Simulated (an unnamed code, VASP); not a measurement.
# One calculation of PbSe2, two programs

File INCAR:

```
PREC     = Accurate       # precision mode
ENCUT    = 520            # plane-wave cutoff, eV
EDIFF    = 1E-6           # SCF threshold, eV
ISMEAR   = 0              # smearing method
SIGMA    = 0.01           # smearing width, eV
LREAL    = False          # projectors in reciprocal space
LASPH    = True           # aspherical terms in the spheres
NELM     = 100            # most SCF steps
ALGO     = Normal         # electronic algorithm
ISIF     = 2              # what is computed and relaxed
LWAVE    = False          # write WAVECAR
LCHARG   = True           # write CHGCAR
GGA      = PS             # functional
LELF     = True           # ELF
LVHAR    = True         
NBANDS   = 20             # bands
```

The input KPOINTS:

```
regular mesh
0
Gamma
  6 6 6
```

POSCAR

```
PbSe2
1.0
    2.0031690710      1.1565302024      5.6709847958
   -2.0031690710      1.1565302024      5.6709847958
    0.0000000000     -2.3130604048      5.6709847958
Pb Se
1 2
Direct
   -0.0012838214     -0.0012838214     -0.0012838214
    0.4398041772      0.4398041772      0.4398041772
    0.2281463109      0.2281463109      0.2281463109
```

Input for the unnamed code:

```yaml
crystal:
  lattice:
    - [2.003169071, 1.1565302024, 5.6709847958]
    - [-2.003169071, 1.1565302024, 5.6709847958]
    - [0.0, -2.3130604048, 5.6709847958]
  atoms:
    - { symbol: Pb, position: [-0.0012838214, -0.0012838214, -0.0012838214] }
    - { symbol: Se, position: [0.4398041772, 0.4398041772, 0.4398041772] }
    - { symbol: Se, position: [0.2281463109, 0.2281463109, 0.2281463109] }
kpoints:
  mp_grid: { grid: [6, 6, 6] }
hamiltonian:
  xc: pbesol
scf:
  occupations: { method: fixed }
  n_extra_bands: 4
output:
  forces: true
  stress: true
  eigenvalues: true
```

Alike in both runs: task single point; functional PBEsol; k mesh 6 × 6 × 6; no spin polarisation.

```csv
,VASP,unnamed code
version,VASP 6.6.1,unnamed code
potentials or method,"VASP PAW PBE potentials, release 64 (Pb_d, Se)",plane waves
plane-wave cutoff (eV),520,420
occupations,"gaussian, width 0.01 eV",fixed
valence electrons in the cell,26,46
```

```csv
,VASP,unnamed code,unnamed code less VASP
pressure (GPa),-0.8,-0.5,+0.27
largest component of the traceless stress (GPa),0.23,0.60,+0.372
rms of the force components (eV/Å),0.103,0.059,-0.0443
```

Atom by atom the forces differ by 0.047 eV/Å (rms over components). The two sets of potentials don't hold the same shells in valence. The unnamed code warned: «band_overlap_at_count».

Caveats: the PAW data sets were made with another functional, which shifts forces and pressure a little (VASP). The runs have no spin-orbit coupling, so splittings on Pb are missing.

Run times:

- unnamed code: 9.6 s of wall time on 4 threads (processor not recorded), started by `dft run input.yaml --threads 4 --pin off --max-ram 3686MiB --backend cpu --events-out ev --progress --plain --runs-dir out`.

Each time is that of a single run on a shared host, so it is rough. A time includes anything else that the run computed. The unnamed code was a development build.
